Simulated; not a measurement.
The numbers come from plane-wave PAW DFT: PBE, with U = 6.67 eV and J = 0.61 eV on Cu d (all-electron-ortho-atomic projectors), collinear spin, 420 eV, 4×4×3 (shifted by 0.5, 0.5, 0 steps) k points, fermi-dirac occupations (width 0.1038 eV). Nothing was relaxed.

Computed maps in the lattice plane spanned by a (left to right, 5.44 Å, 16 points from zero) and b (bottom to top, 5.65 Å, 17 points from zero), 89° apart, at height 0.004 along c. The fields are smooth PAW ones with compensation charges, not the true ones near nuclei.

Valence density. Digits on a logarithmic scale: 0 up to 0.03 e/Å³, each further digit a factor of 1.6, 9 from 1.3 e/Å³ up:
```
9996431000245699
9987764112578889
7789996324799987
5699997435899986
5699997435899986
6689996324689976
9877764212456779
9975432111234699
9985432111234699
9986654222456799
9878986424689889
6689998535899986
5689998535999986
5679997424799986
8778875313578877
9986543101345689
9995421000134599
```

Problem. The cell is BaCuBrO₂. Which atoms lie within 0.2 Å of this plane, and where (fractions of a and b)?

Solution. Cu at (0.98, 0.47), Cu at (1.00, 0.98), O at (0.25, 0.24), O at (0.25, 0.74), O at (0.75, 0.75), O at (0.74, 0.24). The whole cell:
```
CELL_PARAMETERS angstrom
0.03651 5.43791 -0.04739
5.64701 0.03651 -0.01517
2.86169 2.79948 -7.37140
ATOMIC_POSITIONS crystal
Ba 0.37060 0.37611 0.26689
Ba 0.64480 0.63620 0.72928
Cu 0.98313 0.47411 0.00364
Cu 0.99692 0.97648 0.00932
Br 0.76577 0.28342 0.50489
Br 0.24364 0.74904 0.49134
O 0.25271 0.24200 0.00587
O 0.24544 0.74499 0.98828
O 0.75391 0.75491 0.99755
O 0.74102 0.23547 0.01297
```

The state carries no moments; the state need not be the lowest.

Origin: a cell with a point defect, so it need not be a known compound. Caveats: the input typed no starting moments; atoms or cell far from equilibrium.

The run behind this (10 atoms in its input) needed 39 s of wall time on 2 threads (processor not recorded). The program was a development build.
